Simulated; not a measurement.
**GePt: a short molecular-dynamics run**

Aim: set GePt (a slab, 8 atoms, not relaxed) in motion for 30 steps of 0.5 fs under a Nosé-Hoover thermostat at 100 K, and see how temperature, energy and positions respond.

Method: DFT PBE, plane waves, PAW, scalar-relativistic, no spin polarisation.

## (1) Starting point

The cell holds 8 atoms (Ge4Pt4): a = 6.115 Å, b = 5.778 Å, c = 13.275 Å, α = 90.00°, β = 90.00°, γ = 89.89°.

As a file:

```xyz
8
Lattice="6.1148 0.0000 0.0000 0.0115 5.7777 0.0000 0.0000 0.0000 13.2749" Properties=species:S:1:pos:R:3 pbc="T T T"
Pt    1.1187    0.0993    0.8670
Pt    4.4274    2.8692    2.8146
Pt    1.8103    2.8797    0.8855
Pt    4.9646    0.0772    2.7574
Ge    3.6647    1.0692    0.8956
Ge    0.5196    1.8079    2.8591
Ge    5.5771    3.9745    0.9582
Ge    2.5034    4.8372    2.7794
```

## (2) The run

Contents of input.yaml:

```yaml
crystal:
  lattice:
    - [6.114791, 0.0, 0.0]
    - [0.011486, 5.777663, 0.0]
    - [0.0, 0.0, 13.274854]
  atoms:
    - { symbol: Pt, position: [0.182918, 0.017192, 0.065308] }
    - { symbol: Pt, position: [0.723122, 0.496594, 0.212023] }
    - { symbol: Pt, position: [0.295117, 0.498426, 0.066707] }
    - { symbol: Pt, position: [0.81187, 0.013356, 0.207717] }
    - { symbol: Ge, position: [0.59897, 0.185061, 0.067468] }
    - { symbol: Ge, position: [0.08439, 0.312913, 0.21538] }
    - { symbol: Ge, position: [0.910771, 0.687913, 0.072185] }
    - { symbol: Ge, position: [0.40783, 0.837218, 0.209371] }
kpoints:
  mp_grid: { grid: [3, 3, 1] }
magnetization:
  spin_polarized: false
scf:
  occupations: { method: gaussian, width: 0.1 }
hamiltonian:
  pseudopotentials: { kind: paw }
  xc: pbe
basis:
  ecutwfc: 420
md:
  timestep: 0.5
  n_steps: 30
  ensemble: nvt_nose_hoover
  temperature: 100.0
  initial_velocities: maxwell_boltzmann
  seed: 186640
```

Run with:

```bash
$ dft run input.yaml --threads 2 --pin off --max-ram 2560MiB --backend cpu --events-out ev --progress --plain --runs-dir out
```

The program printed, shortened:

```text
Warning: md: disabling space-group detection — thermal motion breaks the input geometry's symmetry, so no spatial operation reduces the k-mesh or symmetrises the density; time reversal is kept, so that k and −k are solved as one point where they differ and the mesh holds both, and exact [...]
Warning: RAYON_NUM_THREADS=2 ignored (pool sized by the plan → 2); use --threads N
[...]
Pseudopotentials: kind: paw
Pseudopotential: Pt, paw, valence charge 18, recommended cutoff 420 eV (normal), Pt.paw
Pseudopotential: Ge, paw, valence charge 14, recommended cutoff 420 eV (normal), Ge.paw
Functional definition: PBE
[...]
Crystal: 8 atoms, lattice volume = 468.990 Å³
Basis set: ecut = 420 eV, 9155 PW (Γ), exchange–correlation on 90×80×180 points (8 copies of the dense FFT grid, shifted against one another)
Bands: 77, of which v1, the nominal top of the filled ones, is band 64 counted from 1 (63 counted from 0)
Symmetry: 1 space group operations
k-points: 5 of 9 (time reversal used)
[...]
SCF iter   1: F=—  HF=-67270.145972 eV  |F-HF|=—  |Δ(HF+E_count)|=         —  Δρ=4.12e-3  dr2=7.00e-2  ethr=1.77e-3  ⟨swp⟩=7.0  Hψ=1475  notcnv=0  defer=3
[...]
md step     0: t =     0.00 fs  T =   100.0 K  F+E_penalty+E_count = -67270.13338779 eV  E_kin = 0.090482 eV  conserved = -67270.04290579 eV  (9 SCF iters)
[...]
md step     2: t =     1.00 fs  T =   100.0 K  F+E_penalty+E_count = -67270.13336589 eV  E_kin = 0.090460 eV  conserved = -67270.04290578 eV  (5 SCF iters)
[...]
md step     4: t =     2.00 fs  T =   100.6 K  F+E_penalty+E_count = -67270.13392993 eV  E_kin = 0.091024 eV  conserved = -67270.04290578 eV  (5 SCF iters)
[...]
md step     6: t =     3.00 fs  T =   101.9 K  F+E_penalty+E_count = -67270.13507669 eV  E_kin = 0.092171 eV  conserved = -67270.04290586 eV  (3 SCF iters)
[...]
md step     8: t =     4.00 fs  T =   103.8 K  F+E_penalty+E_count = -67270.13680062 eV  E_kin = 0.093894 eV  conserved = -67270.04290598 eV  (3 SCF iters)
[...]
md step     9: t =     4.50 fs  T =   105.0 K  F+E_penalty+E_count = -67270.13787666 eV  E_kin = 0.094970 eV  conserved = -67270.04290605 eV  (2 SCF iters)
[...]
md step    10: t =     5.00 fs  T =   106.3 K  F+E_penalty+E_count = -67270.13909391 eV  E_kin = 0.096186 eV  conserved = -67270.04290611 eV  (5 SCF iters)
SCF iter   1: F=—  HF=-67270.140451 eV  |F-HF|=—  |Δ(HF+E_count)|=         —  Δρ=2.32e-6  dr2=4.91e-8  ethr=3.88e-10  ⟨swp⟩=1.6  Hψ=606  notcnv=0
[...]
```

## (3) The log goes on

The log, continued, shortened:

```text
SCF iter   2: F=—  HF=-67270.140451 eV  |F-HF|=—  |Δ(HF+E_count)|=   6.96e-9  Δρ=2.49e-6  dr2=6.68e-8  ethr=3.84e-11  ⟨swp⟩=2.0  Hψ=730  notcnv=0
[...]
md step    11: t =     5.50 fs  T =   107.8 K  F+E_penalty+E_count = -67270.14045102 eV  E_kin = 0.097542 eV  conserved = -67270.04290619 eV  (3 SCF iters)
[...]
md step    15: t =     7.50 fs  T =   115.3 K  F+E_penalty+E_count = -67270.14724760 eV  E_kin = 0.104329 eV  conserved = -67270.04290661 eV  (2 SCF iters)
[...]
md step    19: t =     9.50 fs  T =   125.1 K  F+E_penalty+E_count = -67270.15614535 eV  E_kin = 0.113203 eV  conserved = -67270.04290713 eV  (2 SCF iters)
[...]
md step    23: t =    11.50 fs  T =   137.1 K  F+E_penalty+E_count = -67270.16700525 eV  E_kin = 0.124012 eV  conserved = -67270.04290769 eV  (4 SCF iters)
[...]
md step    27: t =    13.50 fs  T =   150.9 K  F+E_penalty+E_count = -67270.17966531 eV  E_kin = 0.136578 eV  conserved = -67270.04290836 eV  (3 SCF iters)
[...]
md step    28: t =    14.00 fs  T =   154.7 K  F+E_penalty+E_count = -67270.18309084 eV  E_kin = 0.139970 eV  conserved = -67270.04290853 eV  (2 SCF iters)
[...]
md step    29: t =    14.50 fs  T =   158.5 K  F+E_penalty+E_count = -67270.18661475 eV  E_kin = 0.143456 eV  conserved = -67270.04290871 eV  (2 SCF iters)
[...]
SCF iter   1: F=—  HF=-67270.190488 eV  |F-HF|=—  |Δ(HF+E_count)|=         —  Δρ=5.29e-5  dr2=1.42e-5  ethr=1.57e-8  ⟨swp⟩=3.0  Hψ=1765  notcnv=0
```

## (4) The log goes on

Output, continued, shortened:

```text
[...]
SCF iter   2: F=—  HF=-67270.190376 eV  |F-HF|=—  |Δ(HF+E_count)|=   1.11e-4  Δρ=2.94e-5  dr2=9.79e-6  ethr=1.11e-8  ⟨swp⟩=2.0  Hψ=673  notcnv=0
[...]
SCF iter   5: F=-67270.190234 eV  HF=-67270.190234 eV  |F-HF|=1.51e-9  |Δ(HF+E_count)|=   9.04e-9  Δρ=6.12e-7  dr2=2.60e-9  ethr=6.25e-12  ⟨swp⟩=5.0  Hψ=1447  notcnv=0
[...]
md step    30: t =    15.00 fs  T =   162.5 K  F+E_penalty+E_count = -67270.19023405 eV  E_kin = 0.147032 eV  conserved = -67270.04290887 eV  (5 SCF iters)
SCF converged after 5 iterations
Free energy (F): -67270.190234 eV
[...]
E sigma→0 (E₀):  -67270.180287 eV
Entropy (-TS):   -0.019894 eV (-2.487 meV/atom)
Fermi energy:    1.185865 eV
[...]
--- Forces (eV/Å), atoms counted from 1 ---
  atom   1  Pt     0.90828379    -0.16828907     0.83433400
  atom   2  Pt    -0.39258071     0.24875736    -0.65428888
  atom   3  Pt    -0.38525120     0.38353908     1.08371153
  atom   4  Pt    -1.02469073    -1.06180260    -0.33671597
  atom   5  Ge    -0.53595854     0.62165931    -0.50501814
  atom   6  Ge     0.76879915     0.38736528    -0.00386261
  atom   7  Ge     0.45508554     0.11473909    -0.36244454
  atom   8  Ge     0.20631001    -0.52596435    -0.05571707
[...]
--- MD trajectory: 30 steps, t = 0.0 → 15.0 fs ---
  final state: T = 162.5 K   F+E_penalty+E_count = -67270.19023405 eV   E_kin = 0.147032 eV
  conserved energy: peak-to-peak 3.095e-6 eV (3.868e-7 eV/atom) over 15.0 fs
```

It took 2.8 min on 2 threads of an Arm CPU, shared host; peak memory 0.82 GiB.

## (5) The trajectory

The trajectory, every 2 steps (energies from step 0); msd is the mean square displacement from the start, the centre of mass held:

```
time (fs)  T (K)  potential energy change (meV/atom)  conserved energy change (meV/atom)  msd Ge (Å²)  msd Pt (Å²)
      0.0    100                                 0.0                                0.00        0.000        0.000
      1.0    100                                 0.0                                0.00        0.000        0.000
      2.0    101                                -0.1                                0.00        0.000        0.000
      3.0    102                                -0.2                                0.00        0.000        0.000
      4.0    104                                -0.4                                0.00        0.000        0.000
      5.0    106                                -0.7                                0.00        0.000        0.000
      6.0    109                                -1.1                                0.00        0.000        0.000
      7.0    113                                -1.5                                0.00        0.000        0.000
      8.0    118                                -2.0                                0.00        0.000        0.000
      9.0    122                                -2.5                                0.00        0.000        0.000
     10.0    128                                -3.2                                0.00        0.000        0.000
     11.0    134                                -3.8                                0.00        0.000        0.000
     12.0    140                                -4.6                                0.00        0.000        0.000
     13.0    147                                -5.4                                0.00        0.000        0.000
     14.0    155                                -6.2                                0.00        0.001        0.000
     15.0    162                                -7.1                                0.00        0.001        0.000
```

time (fs), T (K) and a bar:
```
      0.0        100 
      0.5        100 
      1.5        100 
      2.0        101 
      2.5        101 #
      3.5        103 #
      4.0        104 ##
      4.5        105 ##
      5.0        106 ###
      6.0        109 #####
      6.5        111 #####
      7.0        113 ######
      8.0        118 ########
      8.5        120 ##########
      9.0        122 ###########
     10.0        128 #############
     10.5        131 ###############
     11.0        134 ################
     11.5        137 ##################
     12.5        144 #####################
     13.0        147 #######################
     13.5        151 ########################
     14.5        159 ############################
     15.0        162 ##############################
```

## (6) Positions and forces

Extended XYZ, with forces in eV/Å:

```xyz
8
Lattice="6.115 0.000 0.000 0.011 5.778 0.000 0.000 0.000 13.275" Properties=species:S:1:pos:R:3:forces:R:3 pbc="T T T" time_fs=2.0 T=101 dE=-0.0005
Pt    1.120    0.101    0.867    1.018   -0.066    0.857
Pt    4.425    2.870    2.815   -0.625    0.384   -0.660
Pt    1.813    2.878    0.886   -0.326    0.282    1.121
Pt    4.964    0.078    2.756   -1.213   -1.174   -0.443
Ge    3.665    1.067    0.899   -0.536    0.548   -0.372
Ge    0.522    1.806    2.860    1.143    0.374   -0.008
Ge    5.574    3.975    0.959    0.352    0.140   -0.354
Ge    2.501    4.837    2.778    0.186   -0.489   -0.140
8
Lattice="6.115 0.000 0.000 0.011 5.778 0.000 0.000 0.000 13.275" Properties=species:S:1:pos:R:3:forces:R:3 pbc="T T T" time_fs=4.0 T=104 dE=-0.0034
Pt    1.121    0.103    0.867    1.004   -0.084    0.854
Pt    4.423    2.870    2.814   -0.596    0.368   -0.657
Pt    1.815    2.877    0.887   -0.338    0.294    1.120
Pt    4.964    0.078    2.754   -1.193   -1.172   -0.423
Ge    3.665    1.065    0.902   -0.543    0.565   -0.398
Ge    0.525    1.804    2.862    1.104    0.389   -0.009
Ge    5.572    3.975    0.959    0.374    0.138   -0.359
Ge    2.500    4.837    2.776    0.188   -0.497   -0.129
8
Lattice="6.115 0.000 0.000 0.011 5.778 0.000 0.000 0.000 13.275" Properties=species:S:1:pos:R:3:forces:R:3 pbc="T T T" time_fs=5.5 T=108 dE=-0.0071
Pt    1.122    0.105    0.867    0.993   -0.097    0.852
Pt    4.421    2.871    2.814   -0.572    0.354   -0.655
Pt    1.816    2.876    0.888   -0.346    0.305    1.118
Pt    4.963    0.078    2.752   -1.176   -1.167   -0.408
Ge    3.665    1.064    0.904   -0.547    0.576   -0.416
Ge    0.528    1.802    2.863    1.070    0.397   -0.010
Ge    5.570    3.975    0.960    0.390    0.136   -0.361
Ge    2.498    4.837    2.775    0.189   -0.503   -0.120
8
Lattice="6.115 0.000 0.000 0.011 5.778 0.000 0.000 0.000 13.275" Properties=species:S:1:pos:R:3:forces:R:3 pbc="T T T" time_fs=7.5 T=115 dE=-0.0139
Pt    1.123    0.107    0.867    0.977   -0.113    0.849
Pt    4.419    2.872    2.814   -0.538    0.334   -0.653
Pt    1.818    2.875    0.889   -0.356    0.319    1.115
Pt    4.962    0.077    2.750   -1.150   -1.155   -0.390
Ge    3.665    1.062    0.907   -0.550    0.589   -0.439
Ge    0.532    1.801    2.864    1.018    0.403   -0.010
Ge    5.567    3.976    0.960    0.408    0.132   -0.364
Ge    2.496    4.836    2.773    0.191   -0.509   -0.108
8
Lattice="6.115 0.000 0.000 0.011 5.778 0.000 0.000 0.000 13.275" Properties=species:S:1:pos:R:3:forces:R:3 pbc="T T T" time_fs=9.5 T=125 dE=-0.0228
Pt    1.125    0.108    0.868    0.960   -0.129    0.845
Pt    4.417    2.872    2.813   -0.502    0.313   -0.653
Pt    1.820    2.874    0.890   -0.365    0.335    1.109
Pt    4.961    0.077    2.748   -1.120   -1.137   -0.373
Ge    3.664    1.061    0.910   -0.551    0.601   -0.460
Ge    0.537    1.800    2.865    0.959    0.405   -0.009
Ge    5.565    3.976    0.960    0.424    0.129   -0.365
Ge    2.495    4.836    2.772    0.195   -0.515   -0.095
8
Lattice="6.115 0.000 0.000 0.011 5.778 0.000 0.000 0.000 13.275" Properties=species:S:1:pos:R:3:forces:R:3 pbc="T T T" time_fs=11.0 T=134 dE=-0.0307
Pt    1.126    0.110    0.868    0.947   -0.140    0.843
Pt    4.415    2.873    2.813   -0.473    0.296   -0.652
Pt    1.822    2.873    0.891   -0.371    0.347    1.103
Pt    4.960    0.076    2.747   -1.096   -1.120   -0.362
Ge    3.664    1.060    0.911   -0.549    0.608   -0.474
Ge    0.540    1.799    2.866    0.911    0.403   -0.008
Ge    5.564    3.977    0.960    0.434    0.125   -0.365
Ge    2.494    4.835    2.770    0.197   -0.519   -0.084
8
Lattice="6.115 0.000 0.000 0.011 5.778 0.000 0.000 0.000 13.275" Properties=species:S:1:pos:R:3:forces:R:3 pbc="T T T" time_fs=13.0 T=147 dE=-0.0430
Pt    1.128    0.112    0.869    0.928   -0.155    0.839
Pt    4.412    2.874    2.812   -0.433    0.273   -0.653
Pt    1.823    2.872    0.893   -0.379    0.365    1.095
Pt    4.959    0.075    2.744   -1.061   -1.093   -0.348
Ge    3.663    1.060    0.913   -0.544    0.616   -0.491
Ge    0.546    1.798    2.867    0.842    0.397   -0.006
Ge    5.562    3.977    0.959    0.446    0.120   -0.364
Ge    2.492    4.834    2.769    0.202   -0.523   -0.070
8
Lattice="6.115 0.000 0.000 0.011 5.778 0.000 0.000 0.000 13.275" Properties=species:S:1:pos:R:3:forces:R:3 pbc="T T T" time_fs=15.0 T=162 dE=-0.0568
Pt    1.130    0.113    0.870    0.908   -0.168    0.834
Pt    4.409    2.875    2.811   -0.393    0.249   -0.654
Pt    1.825    2.871    0.895   -0.385    0.384    1.084
Pt    4.957    0.074    2.742   -1.025   -1.062   -0.337
Ge    3.661    1.059    0.915   -0.536    0.622   -0.505
Ge    0.552    1.797    2.868    0.769    0.387   -0.004
Ge    5.561    3.978    0.959    0.455    0.115   -0.362
Ge    2.491    4.832    2.767    0.206   -0.526   -0.056
```

## (7) What came out

```
                              quantity                          value
                                length             30 steps of 0.5 fs
      temperature, first and last step                  100 and 162 K
              temperature, second half  mean 137 K, from 115 to 162 K
         potential energy, second half     -4 meV/atom from the start
largest change of the conserved energy                  0.00 meV/atom
 mean square displacement, second half          Ge 0.000, Pt 0.000 Å²
```

In words: Against a set 100 K the second half averages 137 K, going from 115 to 162 K over that half; the potential energy of that half lies 4 meV/atom under the start, so the atoms have moved to lower-lying arrangements, and the energy set free heats the cell. The conserved energy strays from its start by at most 0.00 meV/atom, under 0.1 % of the mean kinetic energy, so a step of 0.5 fs is short enough over this time. The farthest move is 0.04 Å, against a mean nearest distance of 2.5 Å at the start: no atom has changed site so far. 15 fs on 8 atoms is far too short and small for converged averages.
